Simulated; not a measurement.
## Stability checks on a candidate for CaH2O2


Theory: DFT PBE, scalar-relativistic, plane waves, PAW. The final run on the 5-atom cell used 420 eV, a Γ-centred 6×6×1 mesh, 0.02 eV smearing and no spin polarisation.

The sheet is periodic along a and b; c holds vacuum.

```cif
data_structure
_symmetry_space_group_name_H-M 'P 1'
_symmetry_Int_Tables_number 1
_cell_length_a 3.6305
_cell_length_b 3.6305
_cell_length_c 32.1605
_cell_angle_alpha 90.000
_cell_angle_beta 90.000
_cell_angle_gamma 120.000
_cell_volume 367.11
loop_
_atom_site_label
_atom_site_type_symbol
_atom_site_fract_x
_atom_site_fract_y
_atom_site_fract_z
_atom_site_occupancy
Ca1 Ca 0.00000 0.00000 0.29539 1
H1 H 0.66667 0.33333 0.36069 1
H2 H 0.33333 0.66667 0.23010 1
O1 O 0.33333 0.66667 0.26016 1
O2 O 0.66667 0.33333 0.33063 1
```

Energies over the elements count from the elements' standard structures at the same level (H₂, O₂ as molecules), with no fitted energy shifts.

Problem. These tests were run: energy against the elements; random kick, then relaxation without symmetry; phonons on a 3×3×1 q mesh. What do they show?

Solution.

```json
{"test": "energy against the elements", "result": "−1.864 eV/atom"}
{"test": "random kick, then relaxation without symmetry", "result": "returns"}
{"test": "phonons on a 3×3×1 q mesh", "result": "no imaginary mode on the mesh"}
```

It fails none of these tests. Other phases of the system weren't compared here, so this isn't yet thermodynamic stability.

With hydrogen, zero-point motion can shift formation energies by some tens of meV/atom. The kick test ran on a coarse mesh. The run for the phonons used a 6×6×1 k mesh.

Wall-clock times, where recorded: PBE single point (5 atoms), 1.2 s; PBE cell relaxation (2 runs, 5 atoms), 4.8 to 5.8 s each; PBE phonon run, 3.1 min. They ran on one thread of AMD EPYC 9R45 (Zen 5). Launch command: `dft run input.yaml --threads 1 --pin off --max-ram 2048MiB --backend cpu --events-out ev --progress --plain --runs-dir out`. Each time covers all that its run computed. The hosts were shared, and the program was a development build.
